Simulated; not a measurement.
## Run, Sc₃CdN

input.yaml

```yaml
crystal:
  lattice:
    - [4.33852457, -0.00183977, -0.01042301]
    - [-0.00183977, 4.49446864, 0.06298119]
    - [-0.01042301, 0.06298119, 4.52188869]
  atoms:
    - { symbol: Cd, position: [0.996284, 0.986246, 0.001983] }
    - { symbol: "N", position: [0.480656, 0.476201, 0.517426] }
    - { symbol: Sc, position: [0.497479, 0.478669, 0.005722] }
    - { symbol: Sc, position: [0.995545, 0.493977, 0.500425] }
    - { symbol: Sc, position: [0.52754, 0.982475, 0.535176] }
kpoints:
  mp_grid: { grid: [4, 4, 4], shift: [0.5, 0.5, 0.5] }
magnetization:
  spin_polarized: false
scf:
  occupations: { method: fermi_dirac }
  lower_state_search: "off"
  max_iter: 200
hamiltonian:
  pseudopotentials: { kind: paw }
  xc: r2scan
basis:
  ecutwfc: 500
  fft_grid_basis: typed
output:
  forces: true
  stress: true
  eigenvalues: true
  populations: true
  elf: true
  write_potential: true
  volumetric_format: npy
  dos:
    e_range: [-12, 8]
    de: 0.05
    projected: { site_lists: { Cd: [Cd], "N": ["N"], Sc: [Sc] } }
checkpoint:
  read: saved_state
```

The run starts from an earlier solution of this cell. 

Output (shortened):

```
Pseudopotentials: kind: paw
Pseudopotential: Cd, paw, valence charge 20, recommended cutoff 500 eV (meta_gga), Cd.paw
Pseudopotential: N, paw, valence charge 5, recommended cutoff 500 eV (meta_gga), N.paw
Pseudopotential: Sc, paw, valence charge 11, recommended cutoff 500 eV (meta_gga), Sc.paw
Functional definition: r2SCAN
  exchange = r2scan_x(k0 = k0, k1 = k1, a1 = a1)
  correlation = r2scan_c
Crystal: 5 atoms, lattice volume = 88.156 Å³
Basis set: ecut = 500 eV, 2235 PW (Γ), exchange–correlation on 128×144×144 points (64 copies of the dense FFT grid, shifted against one another)
Bands: 35, of which v1, the nominal top of the filled ones, is band 29 counted from 1 (28 counted from 0)
Symmetry: 1 space group operations
Space group: P1 (ITA 1), of the structure as read, at distance tolerance 4.5e-5 Å
k-points: 32 of 64 (time reversal used)
Initial density: read from a saved state, or passed on in memory by an earlier SCF of this step, an earlier step, the calling program or the single point that the run made first
Functional: x = r2scan, c = r2scan; τ floored in thin density (d = 2e-4 eV/Å³)
SCF iter   1: F=-15080.1808 eV  Δρ=6.69e-4  dr2=2.08e-4  dr2_τ=1.57e-3
SCF iter   2: F=-15080.1811 eV  Δρ=3.52e-4  dr2=4.80e-5  dr2_τ=2.54e-5
SCF iter   3: F=-15080.1811 eV  Δρ=1.22e-4  dr2=1.17e-5  dr2_τ=2.18e-6
SCF iter   4: F=-15080.1811 eV  Δρ=3.55e-5  dr2=9.16e-7  dr2_τ=2.51e-7
SCF iter   5: F=-15080.1811 eV  Δρ=1.61e-5  dr2=9.18e-8  dr2_τ=4.98e-8
Free energy (F): -15080.1811 eV
Harris-Foulkes:  -15080.1811 eV  (|F-HF|=2.30e-7)
Internal energy: -15080.1231 eV  (E = F + TS)
E sigma→0 (E₀):  -15080.1521 eV
Entropy (-TS):   -0.0580 eV (-11.607 meV/atom)
Fermi energy:    12.3234 eV
--- Per-component energies (eV) ---
  E_band       = -879.4503
  E_kinetic    = 1423.6214
  E_local      = -5661.0821  (includes V_loc(G=0)·N_el)
  E_nonlocal   = 317.5732
  E_hartree    = 2344.5871
  E_xc         = -534.3773
  E_vxc        = -764.4515  (∫ρ·V_xc dr)
  E_paw        = -7121.0276  (= ΣΔE_a)
  E_vpaw       = -935.3967  (= ΣTr[D̂ρ^β])
  E_aug_tail   = 0.0000  (compensation charges beyond the density's cutoff)
  E_vtau       = 51.1112  (kinetic-family band-sum trace: ∫τ·v_τ [+ j·A + Jᵃ·Aᵃ] dr)
  E_ewald      = -5848.1081
  E_core_change = -1.3098  (= ΣΔE_core)
  E_smearing   = -0.0580  (= −TS)
--- Forces (eV/Å), atoms counted from 1 ---
  atom   1  Cd     0.1578    -0.0778     0.3693
  atom   2  N      1.0012     0.2829    -0.1954
  atom   3  Sc    -0.2589    -0.0143     0.4600
  atom   4  Sc     0.1696    -0.3187     0.1390
  atom   5  Sc    -1.0696     0.1280    -0.7730
--- Stress (GPa, compression-positive) ---
        4.8595      -0.1898       0.7906
       -0.1898      -0.5709      -2.2927
        0.7906      -2.2927      -1.2111
  P = ⅓ Tr σ = 1.0258 GPa (10.258 kbar)
--- Löwdin populations: 5 sites ---
  site symbol       q [e]
     0     Cd     19.0189
     1      N      5.9325
     2     Sc     10.7014
     3     Sc     10.6940
     4     Sc     10.7115
  spilling = 0.0162 (of n_electrons = 58.0000)
```

Origin: a known structure type with other elements, at an estimated volume, so it need not be a known compound.

The run behind this (5 atoms in its input) took 8.3 s on one thread (processor not recorded). The program was a development build.
